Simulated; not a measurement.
MnBr2:

```
Mn Br
1.0
     3.51316   -2.15364    0.00000
     3.51316    2.15364    0.00000
    -0.00692    0.00000    9.90858
Mn Br
2 4
Cartesian
  0.0000 0.0000 0.0000
  -0.0035 0.0000 4.9543
  4.8324 0.0000 1.4313
  4.8289 0.0000 6.3856
  2.1905 0.0000 3.5230
  2.1870 0.0000 8.4773
```

The cell comes from a database or a generator and needn't be the stable form of this composition.

The cell isn't the ideal one: another cell of the same crystal, with 6 atoms.

Base run:

```yaml
Program: an electronic-structure code
Functional: PBEsol
Potentials_or_basis: built-in PAW
Cutoff: "420 eV (not typed: the program's choice for these potentials)"
k_mesh: 5 × 5 × 2
Occupations: gaussian, width 0.05 eV
Spin: collinear spin, antiferromagnetic start
Starting_moments: "[4.0, -4.0, 0.0, 0.0, 0.0, 0.0] μB"
Hubbard_terms: Mn d U = 4 eV
```

Its results: band gap on the k mesh 2.48 eV; pressure 0.1 GPa; net moment 0.00 μB per cell; site moments Mn +4.54, -4.54; Br +0.03, -0.03 μB; largest force 1.232 eV/Å.

The run is repeated on the same cell with these changes: hubbard terms from Mn d U = 4 eV to Mn d U = 7 eV. What comes out?

Band gap on the k mesh 2.50 eV; pressure 1.2 GPa; net moment 0.00 μB per cell; site moments Mn +4.60, -4.60; Br +0.00, -0.00 μB; largest force 1.158 eV/Å.

Caveats: the magnetic or orbital state may not be the lowest; odd divisions of the mesh miss points on the zone boundary, where band edges often lie, so the gap on the mesh can be too wide; the PAW data sets come from PBE, with cores solved anew for the run's functional, which leaves a small shift of forces and pressure; forces of over 1 eV/Å show positions far from the minimum, so gaps and moduli don't describe the material at rest.

A k mesh can miss the band edges.

Run times: of two timed runs behind this (PBEsol+U single point; inputs of 6 atoms), the shorter took 5.1 s of wall time and the longer 5.6 s, on 2 threads of Intel Xeon Platinum 8488C (Sapphire Rapids). Launch command: `dft run input.yaml --threads 2 --pin off --max-ram 5632MiB --backend cpu --events-out ev --progress --plain --runs-dir out`. The hosts were shared with other jobs. The program was a development build.
